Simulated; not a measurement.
## ScTe (antiNiAs structure)

The computed numbers are results of PBE, scalar-relativistic (no spin polarisation) in a plane-wave PAW code at 420 eV, Γ-centred 10×10×6 mesh, 0.05 eV Gaussian smearing; PAW files: the program's generated set soft_2.

```yaml
crystal:
  lattice:
    - [3.98658, 0.00000, 0.00000]
    - [-1.99329, 3.45248, 0.00000]
    - [0.00000, 0.00000, 7.49704]
  atoms:
    - { symbol: Sc, position: [0.33333, 0.66667, 0.25000] }
    - { symbol: Sc, position: [0.66667, 0.33333, 0.75000] }
    - { symbol: Te, position: [0.00000, 0.00000, 0.00000] }
    - { symbol: Te, position: [0.00000, 0.00000, 0.50000] }
```

The compound is reported in the structure type of the start.

The run above is the reference. The same cell was run again with other input settings; several of them aren't fit for production, so the rows show the settings' effect and aren't properties of the material.

```tsv
keys changed	outcome	ΔE (meV/atom)	P (GPa)	gap on the mesh (eV)	cell moment (μB)	largest force component (eV/Å)	SCF iterations	rough core-seconds	new warnings
none (reference)	converged	0.0	0.0	metal	–	0.000	–	–	–
scf.occupations.width: 0.05 → null; scf.occupations.method: "gaussian" → "tetrahedron_uncorrected"	converged	7.5	0.1	metal	–	0.000	7	13	band table not solved further
crystal.symmetry: {"detect": false}; kpoints.mp_grid.shift: [0.5, 0.5, 0.5]	converged	-1.3	0.0	metal	–	0.004	7	90	–
hamiltonian.dispersion: "d4"	converged	–	-2.5	metal	–	0.000	7	11	–
scf.occupations.width: 0.05 → null; scf.occupations.method: "gaussian" → "tetrahedron"	converged	-0.1	0.0	metal	–	0.000	7	11	band table not solved further; tetrahedron derivatives may miss energy slope
scf.mixing.algorithm: "broyden"; scf.mixing.beta: 0.7	converged	0.0	0.0	metal	–	0.000	8	12	–
```

ΔE is the energy with the smearing extrapolated to zero. It is left out where the change alters the Hamiltonian or the spin treatment. The varied runs start from atomic densities (corrected by the program's trained start where that serves), with the default search for lower states unless a row changes it.

What happens with these changes: basis.ecutwfc: 420 → "22.0 Ry"?

outcome converged, ΔE (meV/atom) 44.9, P (GPa) -0.1, gap on the mesh (eV) metal, largest force component (eV/Å) 0.000, SCF iterations 7, rough core-seconds 6, new warnings cutoff below recommended.

What happens with these changes: scf.occupations.width: 0.05 → 0.3?

outcome converged, ΔE (meV/atom) -0.4, P (GPa) 0.1, gap on the mesh (eV) metal, largest force component (eV/Å) 0.000, SCF iterations 7, rough core-seconds 16.

The pair part of a dispersion correction pulls inward (a three-body part mostly pushes out), and in metals and ionic crystals with large ions it often overbinds.

2 further runs (cut off, refused for memory, with changed atoms or starts, or in doubt) are left out.

Of the reference: Spin–orbit coupling, which matters for such heavy elements, is left out.

Hardware used for the timed runs behind this: 2 threads of Arm Neoverse V1. The hosts were shared with other jobs. The program was a development build.
